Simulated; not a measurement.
**All-electron card of YbF$_{2}$**

```
CELL_PARAMETERS angstrom
0.00000 2.82439 2.82439
2.82439 0.00000 2.82439
2.82439 2.82439 0.00000
ATOMIC_POSITIONS crystal
Yb 0.00000 0.00000 0.00000
F 0.25000 0.25000 0.25000
F 0.75000 0.75000 0.75000
```

Atoms are numbered in the order listed.

The cell was built from the fluorite type and relaxed in the same program, and has space group Fm-3m; it needn't be a known or the stable phase.

Where the f shell is localised, expect the real compound to differ from this run without U.

No spin–orbit coupling, which matters for the heavy atoms here.

Methods: DFT, PBE, all-electron LAPW, scalar-relativistic; DFT, PBE, PAW with the program's default frozen-core files, scalar-relativistic.

For LAPW: a Γ-centred 13×13×13 k mesh, Fermi–Dirac smearing of 0.08 eV, basis error target 1 meV/atom, no spin polarisation. PAW takes a cutoff of 420 eV at this cell. The runs share mesh, smearing and spin set-up. Values come from LAPW unless marked.

- Pressure at this cell: 0.01 GPa
- Volume per atom: 15.02 Å³

Task: Give the computed value. Band gap.

Result: none: bands cross the Fermi level, a metal.

Task: Give the computed value. Density of states at the Fermi level (0.2 eV bin).

Result: 0.12 states/eV per cell.

Task: Predict this quantity. Löwdin charges (with 0.05 e of the cell spilling out of the atomic basis, so their sizes and signs hang on that basis).

Result: Yb1 0.83, F2 -0.39 e.

Task: Give the computed value. Bader charges (from the PAW run).

Result: Yb1 +1.72, F2 -0.86 e.

Of two timed runs behind this (inputs of 3 atoms), the shorter took 23 s of wall time and the longer 64 s, on one thread (processor not recorded). The program was a development build.
